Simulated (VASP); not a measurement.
# Tl₈H: nudged elastic band

Tl₈H, defect, 9 atoms in the cell. PBE, nudged elastic band; PAW potentials Tl_d, H (PBE set).

Path: an interstitial H atom hops to the next site of its kind; Moving images: 1.

## Input

INCAR.step1:
```
PREC = Normal
ENCUT = 250
EDIFF = 1E-6
ISMEAR = 1
SIGMA = 0.1
LREAL = F
LASPH = T
NELM = 100
ALGO = Normal
LWAVE = F
LCHARG = F
IBRION = 2
NSW = 100
ISIF = 2
EDIFFG = -0.02
POTIM = 0.5
KPAR = 8
```

INCAR.step3:
```
PREC = Normal
ENCUT = 250
EDIFF = 1E-6
ISMEAR = 1
SIGMA = 0.1
LREAL = F
LASPH = T
NELM = 100
ALGO = Normal
LWAVE = F
LCHARG = F
IBRION = 1
POTIM = 0.3
NSW = 100
EDIFFG = -0.05
SPRING = -5
IMAGES = 1
KPAR = 8
```

KPOINTS:
```
k-points
0
Gamma
  6 6 6
```

00/POSCAR:
```
Tl8H
1.0
   -5.1840000000      2.9929837955      5.5250000000
    5.1840000000     -2.9929837955      5.5250000000
    1.7280000000      2.9929837955     -5.5250000000
Tl H
8 1
Direct
    0.5336266819      0.7015853915      0.4951616072
    0.0384650747      0.2064237844      0.5048383928
    0.0483355831      0.7098614008      0.0000000000
    0.5431180393      0.2118217944      0.0000000000
    0.4663733182      0.2984146085      0.5048383928
    0.9615349254      0.7935762157      0.4951616072
    0.9516644170      0.2901385993      0.0000000000
    0.4568819608      0.7881782057      1.0000000000
    0.0000000000      0.0000000000      0.0000000000
```

01/POSCAR:
```
Tl8H
1.0
   -5.1840000000      2.9929837955      5.5250000000
    5.1840000000     -2.9929837955      5.5250000000
    1.7280000000      2.9929837955     -5.5250000000
Tl H
8 1
Direct
    0.5261823641      0.7074883632      0.4549310842
    0.0712396685      0.2525302234      0.5450302824
    0.0707944999      0.7079756405     -0.0000043394
    0.5550554512      0.2232673081     -0.0002522122
    0.4689497196      0.3020132791      0.4961727844
    0.9727773436      0.8058413287      0.5038281081
    0.9704886922      0.3050082210      0.0000003770
    0.4736510449      0.8082895105      0.9999996844
   -0.1091387835     -0.1124138743      0.0002942310
```

02/POSCAR:
```
Tl8H
1.0
   -5.1840000000      2.9929837955      5.5250000000
    5.1840000000     -2.9929837955      5.5250000000
    1.7280000000      2.9929837955     -5.5250000000
Tl H
8 1
Direct
    0.5713539882      0.7393126903      0.4951615895
    0.0761923987      0.2441511008      0.5048384105
    0.0679163994      0.7294421332      0.0000000000
    0.5659559297      0.2346597962      0.0000000000
    0.4793631570      0.3114044548      0.4951615895
    0.9842015675      0.8162428654      0.5048384105
    0.9895996260      0.3208957595      0.0000000000
    0.4876391562      0.8261134224      1.0000000000
   -0.2222222222     -0.2222222222      0.0000000000
```

POSCAR.step1:
```
Tl8H
1.0
   -5.1840000000      2.9929837955      5.5250000000
    5.1840000000     -2.9929837955      5.5250000000
    1.7280000000      2.9929837955     -5.5250000000
Tl H
8 1
Direct
    0.5416666667      0.7083333334      0.5000000000
    0.0416666667      0.2083333334      0.5000000000
    0.0416666667      0.7083333334      0.0000000000
    0.5416666667      0.2083333334      0.0000000000
    0.4583333334      0.2916666666      0.5000000000
    0.9583333334      0.7916666667      0.5000000000
    0.9583333334      0.2916666667      0.0000000000
    0.4583333334      0.7916666667      0.0000000000
    0.0000000000      0.0000000000      0.0000000000
```

POSCAR.step2:
```
Tl8H
1.0
   -5.1840000000      2.9929837955      5.5250000000
    5.1840000000     -2.9929837955      5.5250000000
    1.7280000000      2.9929837955     -5.5250000000
Tl H
8 1
Direct
    0.5416666667      0.7083333334      0.5000000000
    0.0416666667      0.2083333334      0.5000000000
    0.0416666667      0.7083333334      0.0000000000
    0.5416666667      0.2083333334      0.0000000000
    0.4583333334      0.2916666666      0.5000000000
    0.9583333334      0.7916666667      0.5000000000
    0.9583333334      0.2916666667      0.0000000000
    0.4583333334      0.7916666667      0.0000000000
   -0.2500000000     -0.2500000000      0.0000000000
```

Commands (each step's output is kept before the next begins):
```
cat potpaw_PBE.64/Tl_d/POTCAR potpaw_PBE.64/H/POTCAR > POTCAR
cp INCAR.step1 INCAR
cp POSCAR.step1 POSCAR
mpirun -np 8 vasp_std > vasp.out
cp POSCAR.step2 POSCAR
mpirun -np 8 vasp_std > vasp.out
# 00 and 02 hold the relaxed ends; the images between are interpolated (pair-distance (IDPP))
cp INCAR.step3 INCAR
mpirun -np 8 vasp_std > vasp.out
```

## Result

- Barrier (eV): 0.084
- Barrier of the reverse step (eV): 0.084
- Energy of the second end over the first (eV): 0.000
- Top of the path (share of its length): 0.49
- Length of the path (Å): 2.63
- Steps of the band: 3
- Ionic steps, all stages: 21
- Electronic steps, all stages: 126

Energy along the relaxed band:

| Image | Distance along the path (Å) | Energy above the first end (eV) | Slope along the path (eV/Å) | Largest force across the path (eV/Å) |
|---|---|---|---|---|
| 0 | 0.000 | 0.000 | relaxed end |  |
| 1 | 1.317 | 0.084 | -0.005 | 0.049 |
| 2 | 2.634 | 0.000 | relaxed end |  |

The two ends have the same energy within 0.01 eV.

Limits: the cell holds 9 atoms, so the vacancy or interstitial meets its own images and the barrier isn't that of a lone defect; the middle image stays on the straight, symmetric line between the sites; a way around it wasn't tried; a single image in the middle can't show two humps with a dip between them, and says nothing of the springs.

VASP 6.6.1 took 422 s on 8 cores (Intel Xeon Platinum 8488C (Sapphire Rapids)), a shared host.
